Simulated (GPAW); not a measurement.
CuO in GPAW: convergence with smearing width (eV)

The system is CuO.

```
Cu O
1.0
     3.17550    0.00000    0.00000
     0.00000    3.17550    0.00000
     0.00000    0.00000    4.64953
Cu O
2 2
Direct
  0.00000 0.00000 0.00000
  0.50000 0.50000 0.00000
  0.50000 0.00000 0.26700
  0.00000 0.50000 0.73300
```

The cell was built by a generator and needn't be a form met in nature.

| Item | Value |
| --- | --- |
| Program | GPAW 26.7.0 |
| Task | convergence study |
| Functional | r2SCAN |
| Potentials or basis | GPAW PAW data sets (gpaw-data 1.2.1) |
| Cutoff | 800 eV |
| Basis | pw |
| k mesh | 5 × 5 × 4 |
| Occupations | fermi-dirac, width 0.5 eV |
| Spin | no spin polarisation |

These are the settings of the first run; the series varies smearing width (eV), with any setting tied to it.

Hardware: 1 thread of Arm Neoverse V2, on a shared host.

| smearing width (eV) | energy less the tightest run, at zero smearing (meV/atom) | pressure (GPa) | largest force (eV/Å) | SCF cycles | CPU time (s) | peak memory (GiB) |
| --- | --- | --- | --- | --- | --- | --- |
| 0.5 | -110.68 | 14.88 | 0.976 | 13 | 72 | 0.27 |
| 0.3 | -41.81 | 13.82 | 1.057 | 13 | 72 | 0.27 |
| 0.2 | -15.04 | 13.30 | 1.098 | 13 | 72 | 0.27 |
| 0.15 | -6.24 | 13.00 | 1.124 | 13 | 73 | 0.27 |
| 0.1 | -1.56 | 12.68 | 1.157 | 13 | 73 | 0.27 |
| 0.05 | -0.54 | 12.41 | 1.187 | 14 | 79 | 0.27 |
| 0.025 | -0.36 | 12.34 | 1.205 | 14 | 76 | 0.27 |
| 0.01 | 0.00 | 12.32 | 1.237 | 13 | 73 | 0.27 |

Against the tightest run, the energy stays within 1 meV/atom from 0.05 on; the pressure stays within 0.1 GPa from 0.05 on. Not settled before the last step: the largest force (to 0.005 eV/Å). Narrower smearing needs a denser k mesh, so at a fixed mesh the narrowest width isn't the most accurate. The tightest run that finished is the yardstick and may itself not be fully converged.

Caveat, for the tightest run too: the k mesh is coarse (spacing up to 0.40 Å⁻¹), so the values aren't converged; with this Cu data set, volumes or pressures lay over 1.5 % or 2 GPa off other programs in two to four cells of ten; the PAW data sets were made with another functional, which shifts forces and pressure a little; the run has no spin polarisation.
